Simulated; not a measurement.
## Two states of EuAgP

```
Ag P Eu
1.0
     2.10883    3.75956    0.05435
    -2.19808    3.81110    0.03942
     0.02737    0.09924    8.01596
Ag P Eu
2 2 2
Direct
  0.38088 0.29073 0.71629
  0.71215 0.70863 0.25665
  0.33403 0.31379 0.27277
  0.58168 0.73829 0.72119
  0.95530 0.94952 0.99476
  0.96078 0.00942 0.49164
```

Single point with PBE, with U_eff = 4.04 eV on Eu f (all-electron-ortho-atomic projectors). Cutoff 420 eV, PAW datasets, 5×5×3 (shifted by 0.5, 0, 0 steps) k mesh, fermi-dirac filling (width 0.1 eV).

State A: Eu5 up, Eu6 down (collinear spin). State B: Eu5 up, Eu6 up (collinear spin).

Task: Compare the two self-consistent states.

Result: State B is lower by 2.0 meV an atom at zero smearing.

```json
{"state": "A", "free energy (meV/atom)": "2.2", "largest moment in a small sphere (μB)": "6.81", "net moment (μB/cell)": "0.01", "gap on mesh (eV)": "0.26", "pressure (GPa)": "11.3", "largest force (eV/Å)": "4.70"}
{"state": "B", "free energy (meV/atom)": "0.0", "largest moment in a small sphere (μB)": "6.81", "net moment (μB/cell)": "14.00", "gap on mesh (eV)": "0.12", "pressure (GPa)": "11.2", "largest force (eV/Å)": "4.70"}
```

Origin: a strained cell with displaced atoms, so it need not be a known compound. Caveats: an odd or shifted mesh can miss the band edges, so this level's true gap may be smaller; atoms or cell far from equilibrium; the gap is not wide against the smearing.

Two timed runs behind this (inputs of 6 atoms) took 2.1 min of wall time each, on one thread (processor not recorded). The program was a development build.
